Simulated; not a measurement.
input.yaml

```yaml
crystal:
  lattice:
    - [-2.9238000759, 2.5261841869, 1.2847910063]
    - [2.5261841869, -2.9238000759, 1.2847910063]
    - [2.1980842385, 2.1980842385, -2.0130252352]
  atoms:
    - { symbol: Ru, position: [0.9805386393, 0.0194613607, 0.0] }
    - { symbol: Ru, position: [0.7694613607, 0.2305386393, 0.5] }
hamiltonian:
  xc: rpbe
  pseudopotentials:
    kind: paw
    paw:
      Ru: "pseudopotentials/Ru.paw"
basis:
  ecutwfc: 420
  fft_grid_basis: typed
kpoints:
  mp_grid: { grid: [19, 19, 13], shift: [0, 0, 0] }
magnetization:
  spin_polarized: false
scf:
  occupations: { method: fermi_dirac, width: 0.1 }
  lower_state_search: "off"
output:
  stress: true
```

Terminal output

```
Engine: dft, aarch64-unknown-linux-gnu
Pseudopotentials: kind: paw
Pseudopotential: Ru, paw, valence charge 16, recommended cutoff 420 eV (normal) 
Functional definition: RPBE
  parameter kappa = 0.804
  parameter beta = 0.06672455060314922
  exchange = rpbe_x(kappa = kappa, mu = beta*pi^2/3)
  correlation = pbe_c(beta = beta)
Crystal: 2 atoms, lattice volume = 26.420 Å³
Basis set: ecut = 420 eV, 517 PW (Γ)
Bands: 20, of which v1, the nominal top of the filled ones, is band 16 counted from 1 (15 counted from 0)
Symmetry: 4 space group operations
Space group: C2/c (ITA 15), of the structure as read, at distance tolerance 3.0e-5 Å
k-points: 1240 of 4693
Non-local potential: Ru, projectors of the file, l = 0: 3, l = 1: 2, l = 2: 2, l = 3: 1
PAW form: soft (Blöchl's): semilocal exchange-correlation on the pseudo side does not see the compensation charge
PAW frozen core: Ru, regenerated for the run's functional, and the local potential with it (the file was generated under x = pbe(κ = 0.804, μ = 0.2195149727645171), c = pbe(β = 0.06672455060314922))
PAW one-centre angular grid: Ru, 590 points (default); XC on 64 Gauss nodes
Initial density: superposition of atomic densities (neutral atoms: chi_scale 0, normalization atom), corrected by the library's trained network
Initial wavefunctions: pseudopotential atomic-orbital guess
Functional: x = rpbe, c = pbe(β = 0.06672455060314922)
SCF iter   1: F=—  HF=-11770.920448 eV  |F-HF|=—  |Δ(HF+E_count)|=         —  Δρ=1.08e-2  dr2=1.17e-2  ethr=1.77e-3  ⟨swp⟩=5.0  Hψ=100006  notcnv=0
SCF iter   2: F=—  HF=-11770.919950 eV  |F-HF|=—  |Δ(HF+E_count)|=   4.98e-4  Δρ=6.04e-3  dr2=3.94e-3  ethr=3.64e-5  ⟨swp⟩=2.4  Hψ=50442  notcnv=0
SCF iter   3: F=—  HF=-11770.920369 eV  |F-HF|=—  |Δ(HF+E_count)|=   4.19e-4  Δρ=8.59e-4  dr2=2.82e-4  ethr=1.23e-5  ⟨swp⟩=2.0  Hψ=34921  notcnv=0
SCF iter   4: F=—  HF=-11770.920309 eV  |F-HF|=—  |Δ(HF+E_count)|=   5.93e-5  Δρ=3.49e-4  dr2=5.27e-5  ethr=8.81e-7  ⟨swp⟩=2.2  Hψ=45230  notcnv=0
SCF iter   5: F=—  HF=-11770.920301 eV  |F-HF|=—  |Δ(HF+E_count)|=   8.40e-6  Δρ=1.50e-4  dr2=7.32e-6  ethr=1.65e-7  ⟨swp⟩=2.0  Hψ=34642  notcnv=0
SCF iter   6: F=—  HF=-11770.920300 eV  |F-HF|=—  |Δ(HF+E_count)|=   1.02e-6  Δρ=4.20e-5  dr2=7.05e-7  ethr=2.29e-8  ⟨swp⟩=2.0  Hψ=34341  notcnv=0
SCF iter   7: F=-11770.920300 eV  HF=-11770.920300 eV  |F-HF|=1.56e-8  |Δ(HF+E_count)|=   1.39e-7  Δρ=9.11e-6  dr2=2.17e-8  ethr=3.13e-10  ⟨swp⟩=3.1  Hψ=104205  notcnv=0
SCF 1 converged in 7 iterations: F = -11770.920300 eV  dr2 = 2.17e-8
SCF converged after 7 iterations
Free energy (F): -11770.920300 eV
Harris-Foulkes:  -11770.920300 eV  (|F-HF|=1.56e-8)
Internal energy: -11770.876043 eV  (E = F + TS)
E sigma→0 (E₀):  -11770.898171 eV
Entropy (-TS):   -0.044257 eV (-22.128 meV/atom)
Fermi energy:    24.435071 eV
--- Per-component energies (eV) ---
  E_band       = -83.152829
  E_kinetic    = 1038.352161
  E_local      = -2615.107225  (includes V_loc(G=0)·N_el)
  E_nonlocal   = 686.472266
  E_hartree    = 866.535026
  E_xc         = -384.223406
  E_vxc        = -482.184719  (∫ρ·V_xc dr)
  E_paw        = -6936.977738  (= ΣΔE_a)
  E_vpaw       = -443.750931  (= ΣTr[D̂ρ^β])
  E_aug_tail   = -0.000316  (compensation charges beyond the density's cutoff)
  E_ewald      = -4425.726417
  E_core_change = -0.200394  (= ΣΔE_core)
  E_smearing   = -0.044257  (= −TS)
  E_closure    = 0.000000  (closes the sum)
  Σ components = -11770.920300   (vs F -11770.920300, Δ=0.00e0)
--- Stress (GPa, compression-positive) ---
       47.403204      -0.071536       1.177264
       -0.071536      47.403204       1.177264
        1.177264       1.177264      40.277263
  P = ⅓ Tr σ = 45.0279 GPa (450.279 kbar)
```

Timing: the RPBE equation of state behind this (2 atoms in its input) took 21 s of wall time on 2 threads (processor not recorded). The program was a development build.
